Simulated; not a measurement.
Theory: DFT PBE, scalar-relativistic, plane waves, PAW. Settings: cutoff 420 eV, Γ-centred meshes spaced at most about 0.3 Å⁻¹, and about 0.25 Å⁻¹ or finer for metals (2π included), Gaussian smearing. No spin polarisation.

These are static total energies at zero pressure.

Question: Order these relaxed structures of WCl by energy, lowest first, with the energy over the lowest of them.
A.

```
W Cl
1.0
     1.63780    0.94558    9.57858
    -1.63780    0.94558    9.57858
     0.00000   -1.89117    9.57858
W Cl
2 2
Direct
  0.63745 0.63745 0.63745
  0.36256 0.36256 0.36256
  0.90356 0.90356 0.90356
  0.09644 0.09644 0.09644
```

B.

```
W Cl
1.0
     2.75072   -1.58782    0.00000
     2.75072    1.58782    0.00000
    -0.10316    0.00000    9.61458
W Cl
2 2
Cartesian
  3.6203 0.0000 5.7307
  1.7780 0.0000 3.8839
  1.7861 0.0000 7.5487
  3.6121 0.0000 2.0659
```

Answer: B (0 meV/atom), A (175 meV/atom). Forms: B C2/m; A R-3m. Counting Cl atoms around W (those within 1.25 times the shortest such distance or 1.15 times the sum of covalent radii): B has W 3; A has W 3. Origin: A, invented; B, invented, then shaken at random and relaxed again.

No dispersion correction is applied, so the spacing and binding between layers, chains or molecules are poorly described (C2/m, R-3m), and this can change margins and order among such cells. Spin–orbit coupling, which can matter for W, is left out. Cells relaxed within their symmetry can be saddle points. Some candidate types were left out of the draw beforehand, so a known form may be missing.
